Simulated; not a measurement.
An input:

```yaml
crystal:
  lattice:
    - [2.7290915489, 0.0, 0.0]
    - [-1.3645457745, 2.3634626106, 0.0]
    - [0.0, 0.0, 4.4276445707]
  atoms:
    - { symbol: Ir, position: [0.3333333333, 0.6666666667, 0.25] }
    - { symbol: Ir, position: [0.6666666667, 0.3333333333, 0.75] }
hamiltonian:
  xc: r2scan
  pseudopotentials:
    kind: paw
    paw:
      Ir: "pseudopotentials/Ir.paw"
basis:
  ecutwfc: 500
  fft_grid_basis: typed
kpoints:
  mp_grid: { grid: [22, 22, 12], shift: [0, 0, 0] }
magnetization:
  spin_polarized: false
scf:
  occupations: { method: fermi_dirac, width: 0.1 }
```

Output

```
Engine: dft, x86_64-unknown-linux-gnu
Pseudopotentials: kind: paw
Pseudopotential: Ir, paw, valence charge 17, recommended cutoff 500 eV (meta_gga) 
Functional definition: r2SCAN
  parameter k0 = 0.174
  parameter k1 = 0.065
  parameter a1 = 4.9479
  exchange = r2scan_x(k0 = k0, k1 = k1, a1 = a1)
  correlation = r2scan_c
Crystal: 2 atoms, lattice volume = 28.559 Å³
Basis set: ecut = 500 eV, 713 PW (Γ), exchange–correlation on 80×80×144 points (64 copies of the dense FFT grid, shifted against one another)
Bands: 21, of which v1, the nominal top of the filled ones, is band 17 counted from 1 (16 counted from 0)
Symmetry: 24 space group operations
Space group: P63/mmc (ITA 194), of the structure as read, at distance tolerance 3.1e-5 Å
k-points: 364 of 5808
Non-local potential: Ir, projectors of the file, l = 0: 3, l = 1: 2, l = 2: 2, l = 3: 1
PAW form: soft (Blöchl's): semilocal exchange-correlation on the pseudo side does not see the compensation charge
PAW frozen core: Ir, regenerated for the run's functional (the file was generated under x = pbe(κ = 0.804, μ = 0.2195149727645171), c = pbe(β = 0.06672455060314922))
PAW one-centre angular grid: Ir, 590 points (default); XC on 160 Gauss nodes
Initial density: superposition of atomic densities (neutral atoms: chi_scale 0, normalization atom), corrected by the library's trained network
Initial wavefunctions: pseudopotential atomic-orbital guess
Functional: x = r2scan, c = r2scan; τ floored in thin density (d = 2e-4 eV/Å³)
SCF iter   1: F=—  HF=-23897.243245 eV  |F-HF|=—  |Δ(HF+E_count)|=         —  Δρ=1.09e-2  dr2=9.51e-3  dr2_τ=5.87e-2  ethr=1.77e-3  ⟨swp⟩=5.2  Hψ=30530  notcnv=0
SCF iter   2: F=—  HF=-23897.298502 eV  |F-HF|=—  |Δ(HF+E_count)|=   5.53e-2  Δρ=6.63e-3  dr2=3.98e-3  dr2_τ=5.94e-4  ethr=2.80e-5  ⟨swp⟩=2.0  Hψ=14798  notcnv=0
SCF iter   3: F=—  HF=-23897.303253 eV  |F-HF|=—  |Δ(HF+E_count)|=   4.75e-3  Δρ=1.39e-3  dr2=5.36e-4  dr2_τ=7.79e-5  ethr=1.17e-5  ⟨swp⟩=2.1  Hψ=11660  notcnv=0
SCF iter   4: F=—  HF=-23897.303236 eV  |F-HF|=—  |Δ(HF+E_count)|=   1.70e-5  Δρ=4.05e-4  dr2=3.02e-5  dr2_τ=3.99e-6  ethr=1.58e-6  ⟨swp⟩=2.0  Hψ=10942  notcnv=0
SCF iter   5: F=—  HF=-23897.303343 eV  |F-HF|=—  |Δ(HF+E_count)|=   1.07e-4  Δρ=2.40e-4  dr2=1.38e-5  dr2_τ=1.15e-6  ethr=8.87e-8  ⟨swp⟩=2.0  Hψ=10944  notcnv=0
SCF iter   6: F=—  HF=-23897.303369 eV  |F-HF|=—  |Δ(HF+E_count)|=   2.63e-5  Δρ=2.85e-5  dr2=1.85e-7  dr2_τ=8.26e-9  ethr=4.06e-8  ⟨swp⟩=2.0  Hψ=11015  notcnv=0
SCF iter   7: F=-23897.303369 eV  HF=-23897.303369 eV  |F-HF|=1.11e-8  |Δ(HF+E_count)|=   3.75e-7  Δρ=7.51e-6  dr2=1.29e-8  dr2_τ=7.00e-10  ethr=2.94e-10  ⟨swp⟩=3.0  Hψ=17643  notcnv=0
SCF 1 converged in 7 iterations: F = -23897.303369 eV  dr2 = 1.29e-8
SCF converged after 7 iterations
Free energy (F): -23897.303369 eV
Harris-Foulkes:  -23897.303369 eV  (|F-HF|=1.11e-8)
Internal energy: -23897.227227 eV  (E = F + TS)
E sigma→0 (E₀):  -23897.265298 eV
Entropy (-TS):   -0.076143 eV (-38.071 meV/atom)
Fermi energy:    25.411648 eV
--- Per-component energies (eV) ---
  E_band       = -209.335039
  E_kinetic    = 1246.943854
  E_local      = -2155.053973  (includes V_loc(G=0)·N_el)
  E_nonlocal   = 147.929896
  E_hartree    = 827.873125
  E_xc         = -510.749726
  E_vxc        = -666.945111  (∫ρ·V_xc dr)
  E_paw        = -18499.434036  (= ΣΔE_a)
  E_vpaw       = -479.399431  (= ΣTr[D̂ρ^β])
  E_aug_tail   = -0.000024  (compensation charges beyond the density's cutoff)
  E_vtau       = 41.439531  (kinetic-family band-sum trace: ∫τ·v_τ [+ j·A + Jᵃ·Aᵃ] dr)
  E_ewald      = -4954.102556
  E_core_change = -0.633787  (= ΣΔE_core)
  E_smearing   = -0.076143  (= −TS)
  E_closure    = 0.000000  (closes the sum)
  Σ components = -23897.303369   (vs F -23897.303369, Δ=0.00e0)
```

Launched by

```sh
dft run input.yaml --threads 1 --pin off --max-ram 3584MiB --backend cpu --events-out ev --progress --plain --runs-dir out
```

On 1 thread of Intel(R) Xeon(R) Platinum 8259CL CPU @ 2.50GHz (Skylake/Cascade Lake) (shared host) this took about 26 s of wall time and 25 s of CPU time.
